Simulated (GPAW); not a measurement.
**PtRh in GPAW: convergence with bands over the usual count**

Input of the first run (bands over the usual count 0.72); the others differ in this setting and in those tied to it:

The input run.py:

```python
from ase.dft.bandgap import bandgap
from ase.io import read, write
from ase.units import GPa
from gpaw import GPAW, PW

atoms = read('PtRh.xyz')

calc = GPAW(mode=PW(600),
            xc='PBE',
            kpts={'size': (9, 9, 9), 'gamma': True},
            occupations={'name': 'fermi-dirac', 'width': 0.05},
            nbands=21,
            convergence={'density': 1e-05, 'energy': 1e-05},
            maxiter=100,
            txt='gpaw.txt')
atoms.calc = calc
energy = atoms.get_potential_energy()
forces = atoms.get_forces()
stress = atoms.get_stress()
calc.write('gs.gpw')
write('result.traj', atoms)
print(f'Energy: {energy:.6f} eV')
print('Forces (eV/A):')
print(forces.round(4))
print('Stress (GPa):', (stress / GPa).round(3))
print('Fermi level:', round(calc.get_fermi_level(), 4), 'eV')
print(f'Gap: {bandgap(calc)[0]:.4f} eV, direct: {bandgap(calc, direct=True)[0]:.4f} eV')
```

File PtRh.xyz:

```xyz
2
Lattice="0.0000000000 2.5833300000 2.5833300000 2.5833300000 0.0000000000 2.5833300000 2.5833300000 2.5833300000 0.0000000000" Properties=species:S:1:pos:R:3 pbc="T T T"
Rh     2.5833300000      2.5833300000      2.5833300000
Pt     0.0000000000      0.0000000000      0.0000000000
```

Potentials or basis: GPAW PAW data sets (gpaw-data 1.2.1), pw.

Command:

```sh
$ OMP_NUM_THREADS=1 python run.py
```

The cell was built by a generator and needn't be a form met in nature.

Hardware: 1 thread of Arm Neoverse V2 (shared host).

```tsv
bands over the usual count	energy less the tightest run, at zero smearing (meV/atom)	SCF cycles	CPU time (s)	peak memory (GiB)
0.72	0.00	11	21	0.16
0.8	0.00	11	23	0.16
0.9	0.00	11	25	0.16
1	0.00	10	27	0.16
1.3	0.00	10	35	0.17
1.7	0.00	10	43	0.18
2.5	0.00	11	67	0.19
```

Against the tightest run, the energy stays within 1 meV/atom from 0.72 on. The tightest run that finished is the yardstick and may itself not be fully converged.

The run has no spin-orbit coupling, so splittings on Pt are missing.
